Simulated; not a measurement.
# Formation energy of zircon-structured CeSiO₄

Level of theory: DFT, PBE, scalar-relativistic, no spin polarisation; plane waves to 420 eV with PAW datasets, 6×6×6 k-mesh, Gaussian smearing of 0.05 eV. The datasets are the program's generated set soft_2.

The start was a prototype's sites filled with these elements; the Crystallography Open Database holds the compound in this structure.

Symmetry: I4_1/amd, No. 141, tetragonal system. Conventional cell: a = 7.058 Å, b = 7.058 Å, c = 6.271 Å, α = 90.00°, β = 90.00°, γ = 90.00°. Si (site symmetry -4m2) is surrounded by 4 O at 1.65 Å. Ce (site symmetry -4m2) is surrounded by 8 O at 2.32 to 2.43 Å. Around O (site symmetry m) lie 1 Si at 1.65 Å. (Neighbours are counted to 15 % beyond the shortest distance.)

The elements were computed in their standard states (gases as isolated molecules) with the same datasets, cutoff and functional. Total energies depend on the potentials used, so only differences within one code and one set of settings carry meaning.

Energy of the relaxed cell (12 atoms, smearing extrapolated to zero): -18979.493 eV. Elements, in eV/atom: Si -635.810, Ce -6575.590, O -564.968.

What is the formation energy?

[-18979.493 − (2 × -635.810 + 2 × -6575.590 + 8 × -564.968)] / 12 = -3.08 eV/atom, or -297 kJ per mole of atoms.

The value is for 0 K, without zero-point energy and without any correction for the binding of gas molecules. Uncorrected semilocal values for oxides, chalcogenides and halides often miss by tenths of an eV an atom. A negative value shows stability against the elements alone, not against other compounds or structures.

No spin–orbit coupling, a notable omission for heavy elements. The relaxed cell is 4 % larger in volume than the cell of this structure in the Crystallography Open Database (12.49 Å³/atom, 2000).

The PBE single point behind this (12 atoms in its input) took 34 s of wall time on 4 threads of Arm Neoverse V1, with a peak memory of 0.96 GiB. The command was `dft run input.yaml --threads 4 --pin off --max-ram 8192MiB --backend cpu --events-out ev --progress --plain --runs-dir out`. The host was shared with other jobs. The program was a development build.
